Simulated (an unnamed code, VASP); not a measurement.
## One calculation of SiSe2, two programs

```
CELL_PARAMETERS angstrom
0.00000 3.18458 3.18458
3.18458 0.00000 3.18458
3.18458 3.18458 0.00000
ATOMIC_POSITIONS crystal
Si 0.00000 0.00000 0.00000
Se 0.25000 0.25000 0.25000
Se 0.75000 0.75000 0.75000
```

Measurements of this composition are mostly on another form, of space group No. 72.

Alike in both runs: task single point; functional PBE; k mesh 11 × 11 × 11; occupations fermi-dirac, width 0.03 eV; no spin polarisation.

|  | VASP | unnamed code |
| --- | --- | --- |
| version | VASP 6.6.1 | unnamed code |
| potentials or method | VASP PAW PBE potentials, release 64 (Si, Se), cutoff 520 eV | all-electron LAPW, scalar-relativistic |

|  | VASP | unnamed code | unnamed code less VASP |
| --- | --- | --- | --- |
| pressure (GPa) | 0.1 | 0.0 | -0.04 |

The unnamed code ran all-electron here, so the differences hold the error of VASP's frozen core and of both bases.
